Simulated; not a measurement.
Input of a run:

input.yaml

```yaml
crystal:
  lattice:
    - [0.0, 3.05006681, 3.05006681]
    - [3.05006681, 0.0, 3.05006681]
    - [3.05006681, 3.05006681, 0.0]
  atoms:
    - { symbol: Ti, position: [0.5, 0.5, 0.5] }
    - { symbol: Te, position: [0.0, 0.0, 0.0] }
hamiltonian:
  xc: pbe
  pseudopotentials: { kind: paw }
  hubbard: { sites: [{ species: Ti, l: d, u_eff: 2.0 }] }
kpoints:
  mp_grid: { grid: [8, 8, 8] }
scf:
  occupations: { method: fermi_dirac, width: 0.05 }
output:
  forces: true
  stress: true
  eigenvalues: true
  write_density: true
  write_potential: true
  elf: true
  volumetric_format: npy
```

Potentials or basis: built-in PAW.

Launch:

```bash
$ dft run input.yaml --threads 2 --pin off --max-ram 5632MiB --backend cpu --events-out ev --progress --plain --runs-dir out
```

**Question.** Estimate the band gap on the k mesh.

**Answer.** None (metal or under the smearing width).

**Question.** Estimate the pressure.

**Answer.** -9.3 GPa.

Eigenvalues of the final occupation matrices:
| site | spin | trace | eigenvalues |
| --- | --- | --- | --- |
| site 1 | 1 | 1.40 | 0.18 0.18 0.35 0.35 0.35 |

Caveat: U without spin polarisation on a metal has little footing; the U is typed as a test and isn't derived for this compound. Spin-orbit coupling is left out, which matters for the levels of Te.

Run time: the PBE+U single point behind this (2 atoms in its input) took 2.1 s of wall time on 2 threads of Arm Neoverse V2, with a peak memory of 0.35 GiB. The host was shared, and the program was a development build.
